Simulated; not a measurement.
# YbI₂ (CdI2-type structure)

Method: PBE, scalar-relativistic; no spin polarisation; PAW, 420 eV, 6×6×3 k-mesh, Gaussian smearing of 0.05 eV; PAW files: the program's generated set soft_2.

```
CELL_PARAMETERS angstrom
4.50139 0.00000 0.00000
-4.50139 7.79664 0.00000
0.00000 0.00000 7.86270
ATOMIC_POSITIONS crystal
Yb 0.00000 0.00000 0.00000
I 0.33333 0.33333 0.22696
I 0.66667 0.16667 0.77304
Yb 0.00000 0.50000 0.00000
I 0.33333 0.83333 0.22696
I 0.66667 0.66667 0.77304
```

This is a trial structure made by placing the elements on a prototype's sites, so it needn't be the stable form.

The cell above (space group P-3m1 at a tolerance of 0.05 Å) comes from a relaxation within its symmetry on a finer mesh. All atoms were then moved at random (spread 0.05 Å) and the cell was relaxed without symmetry.

Question: Does the structure survive?

Answer: It returns: the energy ends within 0.1 meV/atom of the undisturbed cell and space group P-3m1 is found again (tolerance 0.05 Å). The test covers only distortions that fit this cell.

These numbers lack spin–orbit coupling. The structure is built of weakly bound layers, and this functional has no dispersion term, so their spacing and all that hangs on it (volume, the soft elastic constants, low modes, dielectric constants) are poorly given. The k-mesh is coarse, so small energy differences aren't converged.

Wall-clock times with 6 atoms in the input, where recorded: PBE single point, 20 s; PBE cell relaxation, 4.4 min. They ran on 2 threads of Arm Neoverse V2. Launch command: `dft run input.yaml --threads 2 --pin off --max-ram 2662MiB --backend cpu --events-out ev --progress --plain --runs-dir out`. Each time covers all that its run computed. The hosts were shared, and the program was a development build.
